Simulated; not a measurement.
## Cd4Te3Se: which arrangement of Te and Se?

Method: DFT PBE, scalar-relativistic, plane waves, PAW. All cells share a 420 eV cutoff and Γ-centred k meshes spaced at most about 0.3 Å⁻¹ (2π included). No spin polarisation.

All energies are static (0 K, no zero-point motion). Each row is a relaxed arrangement of Te and Se on shared sites of the zinc blende type. The column n gives the unlike atoms among the 12 nearest shared sites, averaged over those sites; energies count from the lowest row.

```tsv
row	space group	source	atoms	n (of 12)	V (Å³/atom)	gap on mesh (eV)	ΔE (meV/atom)
1	P-4m2 (No. 115)	invented	8	4.00	34.53	0.48	0.0
2	Amm2 (No. 38)	invented	8	5.00	34.56	0.33	?
3	P-43m (No. 215)	invented	8	6.00	34.57	0.48	1.1
```

The cell of row 2:

```cif
data_structure
_symmetry_space_group_name_H-M 'Amm2'
_symmetry_Int_Tables_number 38
_cell_length_a 4.6097
_cell_length_b 9.2177
_cell_length_c 13.0121
_cell_angle_alpha 90.000
_cell_angle_beta 90.000
_cell_angle_gamma 90.000
_cell_volume 552.89
loop_
_atom_site_label
_atom_site_type_symbol
_atom_site_symmetry_multiplicity
_atom_site_Wyckoff_symbol
_atom_site_fract_x
_atom_site_fract_y
_atom_site_fract_z
_atom_site_occupancy
Cd1 Cd 4 d 0.00000 0.73953 0.74571 1
Cd2 Cd 2 b 0.50000 0.50000 0.50863 1
Cd3 Cd 2 b 0.50000 0.50000 0.99970 1
Te1 Te 2 a 0.00000 0.50000 0.12631 1
Te2 Te 4 e 0.50000 0.75137 0.87491 1
Se1 Se 2 a 0.00000 0.50000 0.62410 1
```

Q: Take rows 1 and 3 to fix a model with nearest pairs alone, and estimate the missing value.

A: The slope is (1.1 − 0.0)/(6.00 − 4.00) = 0.55 meV/atom for each unlike neighbour. At n = 5.00 that gives 0.0 + (0.55) × (5.00 − 4.00) = 0.6 meV/atom. The computed value is 3.0 meV/atom, so the model is off by -2.4. Nearest pairs aren't enough here: farther pairs and the strain of relaxing around atoms of unlike size count too.

Spin–orbit coupling, which can matter for Te, is left out. Kohn–Sham gaps at this level usually fall short of measured ones. The missing spin–orbit coupling can work the other way here. Only small cells were tried; in real samples the shared sites are often disordered. Some candidate types were left out of the draw beforehand, so a known form may be missing.

Timing: 3 of the runs behind this (PBE cell relaxation; inputs of 8 atoms) needed 5 to 16 min of wall time each, on one thread of Intel Xeon at 2.5 GHz (Skylake/Cascade Lake). Launch command: `dft run input.yaml --threads 1 --pin off --max-ram 2560MiB --backend cpu --events-out ev --progress --plain --runs-dir out`. The hosts were shared, so the times are rough. The program was a development build.
